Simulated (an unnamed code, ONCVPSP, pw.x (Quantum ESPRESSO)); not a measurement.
**What a changed setting does to a pw.x run (bcc Zr)**

Potential: optimised norm-conserving Vanderbilt (ONCV), ONCVPSP 4.0.1.1 (patched build), PBE; core [Kr], reference 4d2 5s2; waves: 5s: rc 2.85 bohr, ncon 5, nbas 8, qcut 2.3 1/bohr, 2 projectors, debl 1.2 Ha; p scattering state at 0.34 Ha: rc 2.75 bohr, ncon 3, nbas 6, qcut 3.4 1/bohr, 2 projectors, debl 2.6 Ha; 4d: rc 1.85 bohr, ncon 4, nbas 8, qcut 5.2 1/bohr, local; local part: the d channel; core correction: none. In the p channel the program set the typed energies aside and used 0.050, 2.650 Ha.

The reference run (k-mesh 13³, cutoffs 105/420 Ry, Fermi–Dirac 0.01 Ry, mixing_beta 0.4, conv_thr 1e-9, no spin) gives -0.05 GPa at 23.074 Å³/atom, where all-electron LAPW gives -0.34 GPa. This run, with its own iteration cap, changes input_dft to pbee, a wrong or extreme entry chosen on purpose.

```
&control
  calculation='scf', prefix='x', pseudo_dir='./', outdir='./tmp', tstress=.true., disk_io='none'
/
&system
  ibrav=0, nat=1, ntyp=1, ecutwfc=105, ecutrho=420, nbnd=9,
  occupations='smearing', smearing='fd', degauss=0.01, input_dft='pbee'
/
&electrons
  conv_thr=1e-09, mixing_beta=0.4, electron_maxstep=70
/
ATOMIC_SPECIES
Zr 1.0 Zr.UPF
CELL_PARAMETERS angstrom
  -1.79344322 1.79344322 1.79344322
  1.79344322 -1.79344322 1.79344322
  1.79344322 1.79344322 -1.79344322
ATOMIC_POSITIONS crystal
Zr 0.0000 0.0000 0.0000
K_POINTS automatic
13 13 13 0 0 0
```

```bash
pw.x < Zr.scf.in > Zr.scf.out
```

**Question.** How does the run end?

**Answer.** It converges in 9 iterations; the free energy moves by +28.73 eV/atom and the pressure by +58.33 GPa. The name is a misspelling that pw.x reads only in part, so most of exchange and correlation is missing and the result is not meaningful.

```
Exchange-correlation= PBEE
     Message from routine setup:
     using ibrav=0 with symmetry is DISCOURAGED, use correct ibrav instead
     lattice parameter (alat)  =       5.8701  a.u.
     unit-cell volume          =     155.7111 (a.u.)^3
     number of electrons       =         4.00
     number of Kohn-Sham states=            9
     kinetic-energy cutoff     =     105.0000  Ry
     charge density cutoff     =     420.0000  Ry
     scf convergence threshold =      1.0E-09
     Exchange-correlation= PBEE
     number of k points=    84  Fermi-Dirac smearing, width (Ry)=  0.0100
     iteration #  1     ecut=   105.00 Ry     beta= 0.40
     total energy              =      -3.93841669 Ry
     estimated scf accuracy    <       0.03117292 Ry
     iteration #  2     ecut=   105.00 Ry     beta= 0.40
     total energy              =      -3.93883628 Ry
     estimated scf accuracy    <       0.00349982 Ry
     iteration #  3     ecut=   105.00 Ry     beta= 0.40
     total energy              =      -3.94002891 Ry
     estimated scf accuracy    <       0.00002534 Ry
     [... 3 iterations left out ...]
     iteration #  7     ecut=   105.00 Ry     beta= 0.40
     total energy              =      -3.94004003 Ry
     estimated scf accuracy    <       0.00000004 Ry
     iteration #  8     ecut=   105.00 Ry     beta= 0.40
     total energy              =      -3.94004002 Ry
     estimated scf accuracy    <       0.00000001 Ry
     iteration #  9     ecut=   105.00 Ry     beta= 0.40
     the Fermi energy is    17.3930 ev
!    total energy              =      -3.94004002 Ry
     estimated scf accuracy    <          1.1E-11 Ry
     smearing contrib. (-TS)   =      -0.00866539 Ry
     The total energy is F=E-TS. E is the sum of the following terms:
     one-electron contribution =       4.64708115 Ry
     hartree contribution      =       0.01647191 Ry
     xc contribution           =      -0.00452736 Ry
     ewald contribution        =      -8.59040034 Ry
     convergence has been achieved in   9 iterations
          total   stress  (Ry/bohr**3)                   (kbar)     P=      582.78
     Message from routine punch:
     Nothing written, as per user request (disk_io='none')
```

The run took about 25 s on one core of a shared host (Neoverse-V2, 32 threads, 247 GiB, load 19).

Quantum ESPRESSO was version 7.5.
